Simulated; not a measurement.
# SnTe (rocksalt): a single-point run

Aim: a sound single-point run of SnTe (rocksalt). The structure is shown as the input types it.

Program: an electronic-structure code. Level of theory: DFT PBE, scalar-relativistic, plane waves, PAW. These are calculated values, not measurements.

## Step 1: Starting point

Symmetry: Fm-3m, No. 225, cubic system. The conventional cell has a = 4.487 Å, b = 4.487 Å, c = 4.487 Å, α = 90.00°, β = 90.00°, γ = 90.00°. Around Sn (site symmetry m-3m) lie 6 Te at 2.24 Å. Te (site symmetry m-3m) is surrounded by 6 Sn at 2.24 Å.

Structure file:

```cif
data_structure
_symmetry_space_group_name_H-M 'Fm-3m'
_symmetry_Int_Tables_number 225
_cell_length_a 4.4872
_cell_length_b 4.4872
_cell_length_c 4.4872
_cell_angle_alpha 90.000
_cell_angle_beta 90.000
_cell_angle_gamma 90.000
_cell_volume 90.35
loop_
_atom_site_label
_atom_site_type_symbol
_atom_site_symmetry_multiplicity
_atom_site_Wyckoff_symbol
_atom_site_fract_x
_atom_site_fract_y
_atom_site_fract_z
_atom_site_occupancy
Sn1 Sn 4 b 0.50000 0.00000 0.00000 1
Te1 Te 4 a 0.00000 0.00000 0.00000 1
```

## Step 2: The calculation

The input, input.yaml:

```yaml
crystal:
  lattice:
    - [0.0, 2.24359902, 2.24359902]
    - [2.24359902, 0.0, 2.24359902]
    - [2.24359902, 2.24359902, 0.0]
  atoms:
    - { symbol: Sn, position: [0.5, 0.5, 0.5] }
    - { symbol: Te, position: [0.0, 0.0, 0.0] }
basis:
  ecutwfc: 420
  ecutrho_ratio: 4
kpoints:
  mp_grid: { grid: [10, 10, 10] }
hamiltonian:
  xc: pbe
scf:
  occupations: { method: gaussian, width: 0.05 }
  max_iter: 100
output:
  forces: true
  stress: true
```

Command:

```
dft run input.yaml --threads 2 --pin off --max-ram 2662MiB --backend cpu --events-out ev --progress --plain --runs-dir out
```

Log:

```text
Warning: RAYON_NUM_THREADS=2 ignored (pool sized by the plan → 2); use --threads N
Engine: dft, aarch64-unknown-linux-gnu
Pseudopotentials: kind: paw
Pseudopotential: Sn, paw, valence charge 14, recommended cutoff 420 eV (normal), Sn.paw
Pseudopotential: Te, paw, valence charge 16, recommended cutoff 420 eV (normal), Te.paw
Functional definition: PBE
  parameter kappa = 0.804
  parameter beta = 0.06672455060314922
  exchange = pbe_x(kappa = kappa, mu = beta*pi^2/3)
  correlation = pbe_c(beta = beta)
Crystal: 2 atoms, lattice volume = 22.587 Å³
Basis set: ecut = 420 eV, 459 PW (Γ), exchange–correlation on 48×48×48 points (8 copies of the dense FFT grid, shifted against one another)
Bands: 19, of which v1, the nominal top of the filled ones, is band 15 counted from 1 (14 counted from 0)
Symmetry: 48 space group operations
Space group: Fm-3m (ITA 225), of the structure as read, at distance tolerance 2.8e-5 Å
k-points: 47 of 1000
Non-local potential: Sn, projectors of the file, l = 0: 2, l = 1: 2, l = 2: 2, l = 3: 2
Non-local potential: Te, projectors of the file, l = 0: 2, l = 1: 2, l = 2: 2, l = 3: 2
PAW form: soft (Blöchl's): semilocal exchange-correlation on the pseudo side does not see the compensation charge
PAW one-centre angular grid: Sn, 590 points (default); XC on 64 Gauss nodes
PAW one-centre angular grid: Te, 590 points (default); XC on 64 Gauss nodes
Initial density: superposition of atomic densities (neutral atoms: chi_scale 0, normalization atom), corrected by the library's trained network
Initial wavefunctions: pseudopotential atomic-orbital guess
Functional: x = pbe(κ = 0.804, μ = 0.2195149727645171), c = pbe(β = 0.06672455060314922)
SCF iter   1: F=—  HF=-12980.205622 eV  |F-HF|=—  |Δ(HF+E_count)|=         —  Δρ=1.84e-2  dr2=5.26e-2  ethr=1.77e-3  ⟨swp⟩=7.4  Hψ=5035  notcnv=0
preconditioner: auto → Kerker (q_TF=auto, 2.860 Å⁻¹)  [metal: Δε(μ)=0.020 eV  Ē_g=30.384 eV  σ=0.050 eV  W_gap=0.22  n_scr=14 (ndim 8)  ℏωp=42.8 eV  f_vac=0.000  D(μ)=1.05/eV (n_scr^D=14)]
SCF iter   2: F=—  HF=-12980.196006 eV  |F-HF|=—  |Δ(HF+E_count)|=   9.62e-3  Δρ=1.10e-2  dr2=1.99e-2  ethr=1.75e-4  ⟨swp⟩=2.0  Hψ=1476  notcnv=0  defer=11
SCF iter   3: F=—  HF=-12980.188139 eV  |F-HF|=—  |Δ(HF+E_count)|=   7.87e-3  Δρ=1.43e-3  dr2=4.69e-4  ethr=6.65e-5  ⟨swp⟩=2.9  Hψ=1680  notcnv=0  defer=11
SCF iter   4: F=—  HF=-12980.188057 eV  |F-HF|=—  |Δ(HF+E_count)|=   8.25e-5  Δρ=4.39e-4  dr2=2.44e-5  ethr=1.56e-6  ⟨swp⟩=2.9  Hψ=1602  notcnv=0  defer=11
SCF iter   5: F=—  HF=-12980.188055 eV  |F-HF|=—  |Δ(HF+E_count)|=   2.43e-6  Δρ=4.58e-5  dr2=3.19e-7  ethr=8.12e-8  ⟨swp⟩=2.0  Hψ=1355  notcnv=0  defer=11
SCF iter   6: F=-12980.188055 eV  HF=-12980.188055 eV  |F-HF|=3.97e-9  |Δ(HF+E_count)|=   9.99e-8  Δρ=5.02e-6  dr2=3.47e-9  ethr=3.33e-10  ⟨swp⟩=5.1  Hψ=3083  notcnv=0
SCF 1 converged in 6 iterations: F = -12980.188055 eV  dr2 = 3.47e-9
SCF converged after 6 iterations
Free energy (F): -12980.188055 eV
Harris-Foulkes:  -12980.188055 eV  (|F-HF|=3.97e-9)
Internal energy: -12980.186566 eV  (E = F + TS)
E sigma→0 (E₀):  -12980.187310 eV
Entropy (-TS):   -0.001488 eV (-0.744 meV/atom)
Fermi energy:    34.207739 eV
--- Per-component energies (eV) ---
  E_band       = 266.324201
  E_kinetic    = 432.011850
  E_local      = -409.247425  (includes V_loc(G=0)·N_el)
  E_nonlocal   = -334.217320
  E_hartree    = 773.104234
  E_xc         = -531.846718
  E_vxc        = -233.252562  (∫ρ·V_xc dr)
  E_paw        = -8801.510968  (= ΣΔE_a)
  E_vpaw       = -735.179321  (= ΣTr[D̂ρ^β])
  E_aug_tail   = -0.000166  (compensation charges beyond the density's cutoff)
  E_ewald      = -4108.480053
  E_smearing   = -0.001488  (= −TS)
  E_closure    = 0.000000  (closes the sum)
  Σ components = -12980.188055   (vs F -12980.188055, Δ=0.00e0)
--- Forces (eV/Å), atoms counted from 1 ---
  atom   1  Sn     0.00000000    -0.00000000     0.00000000
  atom   2  Te    -0.00000000     0.00000000     0.00000000
  max |Σ_I F_I| component: 1.92e-29 eV/Å
--- Stress (GPa, compression-positive) ---
      496.695293       0.000000      -0.000000
       -0.000000     496.695293      -0.000000
       -0.000000      -0.000000     496.695293
  P = ⅓ Tr σ = 496.6953 GPa (4966.953 kbar)
```

Run time: 0.72 s. Hardware: 2 threads of Arm Neoverse V2, shared host; peak memory 0.29 GiB.

## Step 3: A second look at the input

This run ends as converged. It gives a pressure of 497 GPa, which is large; a structure far from rest gives such values too, whatever the setting.

The structure was scaled down until the atoms press into each other. The shortest distance in the input is 2.24 Å, between atoms 1 (Sn) and 2 (Te).

Remedy: use the intended lattice or bond lengths.

## Step 4: Second run, to compare

Other changes include scf.max_iter, output requests.

The input, input.yaml:

```yaml
crystal:
  lattice:
    - [0.0, 3.2051414516, 3.2051414516]
    - [3.2051414516, 0.0, 3.2051414516]
    - [3.2051414516, 3.2051414516, 0.0]
  atoms:
    - { symbol: Sn, position: [0.5, 0.5, 0.5] }
    - { symbol: Te, position: [0.0, 0.0, 0.0] }
basis:
  ecutwfc: 420
  ecutrho_ratio: 4
kpoints:
  mp_grid: { grid: [10, 10, 10] }
hamiltonian:
  xc: pbe
scf:
  occupations: { method: gaussian, width: 0.05 }
output:
  forces: true
  stress: true
  eigenvalues: true
```

Command:

```
dft run input.yaml --threads 2 --pin off --max-ram 2662MiB --backend cpu --events-out ev --progress --plain --runs-dir out
```

From the output:

```text
[...]
Basis set: ecut = 420 eV, 1243 PW (Γ), exchange–correlation on 64×64×64 points (8 copies of the dense FFT grid, shifted against one another)
[...]
k-points: 47 of 1000
[...]
SCF iter   1: F=—  HF=-13004.748021 eV  |F-HF|=—  |Δ(HF+E_count)|=         —  Δρ=5.41e-4  dr2=1.31e-4  ethr=1.77e-3  ⟨swp⟩=6.3  Hψ=4666  notcnv=0
preconditioner: auto → none  [insulator: Δε(μ)=0.053 eV  Ē_g=8.428 eV  σ=0.050 eV  W_gap=0.55  n_scr=14 (ndim 8)  ℏωp=14.5 eV  f_vac=0.013  D(μ)=0.14/eV (n_scr^D=0)  ε∞_Penn≈3.9]
SCF iter   2: F=—  HF=-13004.746431 eV  |F-HF|=—  |Δ(HF+E_count)|=   1.59e-3  Δρ=4.01e-4  dr2=7.20e-5  ethr=4.37e-7  ⟨swp⟩=3.0  Hψ=2377  notcnv=0
[...]
SCF iter   6: F=—  HF=-13004.746459 eV  |F-HF|=—  |Δ(HF+E_count)|=   1.45e-6  Δρ=2.18e-5  dr2=2.78e-7  ethr=7.00e-9  ⟨swp⟩=2.0  Hψ=1541  notcnv=0
SCF iter   7: F=-13004.746459 eV  HF=-13004.746459 eV  |F-HF|=7.10e-8  |Δ(HF+E_count)|=   1.93e-7  Δρ=8.76e-6  dr2=4.48e-8  ethr=3.33e-10  ⟨swp⟩=5.8  Hψ=3934  notcnv=0
[...]
SCF converged after 7 iterations
Free energy (F): -13004.746459 eV
[...]
E sigma→0 (E₀):  -13004.746373 eV
[...]
Fermi energy:    8.946761 eV
[...]
  P = ⅓ Tr σ = -0.0029 GPa (-0.029 kbar)
[...]
```

Wall time 1.5 s (2 threads of Arm Neoverse V2, shared host); peak memory 0.36 GiB.

```
       run     ending   energy change  pressure (GPa)  gap (eV)  force (eV/Å)  cycles    time
 first try  converged  +12.28 eV/atom           496.7      0.00          0.00       6  0.72 s
second try  converged               0             0.0      0.05          0.00       7   1.5 s
```

## Step 5: What came out

| quantity | value |
| --- | --- |
| first try | converged, 6 SCF cycles |
| fault in the input | structure squeezed |
| second try | converged, 7 SCF cycles |
| energy (zero set by the potentials) | -13004.7465 eV |
| pressure | 0.00 GPa |
| gap on the mesh | 0.05 eV |
| largest force | 0.000 eV/Å |

Both runs converge, but the first lies +12.28 eV/atom from the second; on mending, the pressure goes from 496.7 to 0.0 GPa, the mesh shows a spacing of 0.05 eV at the Fermi level, which on a coarse mesh need not be a gap. Only the second answers the question as it was meant. The gap of the reference lacks spin-orbit coupling, though the cell holds Te.

Real SnTe has a narrow gap, which semilocal functionals close or nearly close; near the undistorted cell a metallic reading is the functional's, not the solid's.
